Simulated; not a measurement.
All numbers below come from an electronic-structure code, DFT PBE, scalar-relativistic, plane waves, PAW. Cutoff 420 eV, Γ-centred meshes of about 0.25 Å⁻¹ or finer for metals and 0.3 Å⁻¹ for insulators (2π included), Gaussian smearing. Collinear spin where magnetic atoms keep a moment.

Temperature and zero-point effects are left out.

Two relaxed structures of Fe2S3:

A. (ferromagnetic moments up to 0.9 μB)

```cif
data_structure
_symmetry_space_group_name_H-M 'P6_3/mmc'
_symmetry_Int_Tables_number 194
_cell_length_a 3.1132
_cell_length_b 3.1132
_cell_length_c 20.3852
_cell_angle_alpha 90.000
_cell_angle_beta 90.000
_cell_angle_gamma 120.000
_cell_volume 171.11
loop_
_atom_site_label
_atom_site_type_symbol
_atom_site_symmetry_multiplicity
_atom_site_Wyckoff_symbol
_atom_site_fract_x
_atom_site_fract_y
_atom_site_fract_z
_atom_site_occupancy
Fe1 Fe 4 f 0.66667 0.33333 0.91754 1
S1 S 4 f 0.33333 0.66667 0.85650 1
S2 S 2 a 0.00000 0.00000 0.00000 1
```

B. (no moments)

```cif
data_structure
_symmetry_space_group_name_H-M 'Cmmm'
_symmetry_Int_Tables_number 65
_cell_length_a 5.2357
_cell_length_b 7.7774
_cell_length_c 3.3070
_cell_angle_alpha 90.000
_cell_angle_beta 90.000
_cell_angle_gamma 90.000
_cell_volume 134.66
loop_
_atom_site_label
_atom_site_type_symbol
_atom_site_symmetry_multiplicity
_atom_site_Wyckoff_symbol
_atom_site_fract_x
_atom_site_fract_y
_atom_site_fract_z
_atom_site_occupancy
Fe1 Fe 4 f 0.25000 0.75000 0.50000 1
S1 S 4 i 0.50000 0.64734 0.00000 1
S2 S 2 c 0.50000 0.00000 0.50000 1
```

**Question.** Which form is favoured at zero pressure, and by what margin per atom?

**Answer.** A is lower, by 90 meV/atom. A has space group P6_3/mmc (No. 194), 17.1 Å³/atom and no gap on its mesh; B has space group Cmmm (No. 65), 13.5 Å³/atom and no gap. Counting S atoms around Fe (those within 1.25 times the shortest such distance or 1.15 times the sum of covalent radii; a plus sign parts nearer from farther groups), A has Fe 3+3 and B has Fe 6. B holds S–S pairs (shortest 2.29 Å); in A the shortest S–S distance is 3.11 Å. Their magnetic states differ too, which can make part of the margin. In A, around Fe lie 3 S at 2.19 Å and 3 S at 2.46 Å; S on a site of symmetry 3m has 3 Fe at 2.19 Å; around S on a site of symmetry -3m lie 6 Fe at 2.46 Å. In B, Fe is surrounded by 6 S at 2.25–2.34 Å and 2 Fe at 2.62 Å; S on a site of symmetry m2m has 4 Fe at 2.25 Å and 1 S at 2.29 Å; S on a site of symmetry mmm has 4 Fe at 2.34 Å. Both come from trial cells of a structure search, whose lowest cell (P6_3/mmc, 16.7 Å³/atom) lies 73 meV/atom below the lower of the two.

No dispersion correction is applied, so the spacing and binding between layers, chains or molecules are poorly described (P6_3/mmc), and this can change margins and order among such cells. No Hubbard U is applied to the 3d shell of Fe. The magnetic state reached may not be the lowest. Trial moments fell under 0.15 μB along the way in Cmmm; another start might hold them. Cells relaxed within their symmetry can be saddle points. Some structure types and database cells were kept out of the candidates from the start, so a known form may be missing.

Time and hardware: 4 of the runs behind this (PBE cell relaxation; inputs of 5 to 10 atoms) took 96 s to 8.5 min of wall time each, on one thread of Arm Neoverse V1. Launch command: `dft run input.yaml --threads 1 --pin off --max-ram 2560MiB --backend cpu --events-out ev --progress --plain --runs-dir out`. The hosts were shared, and the program was a development build.
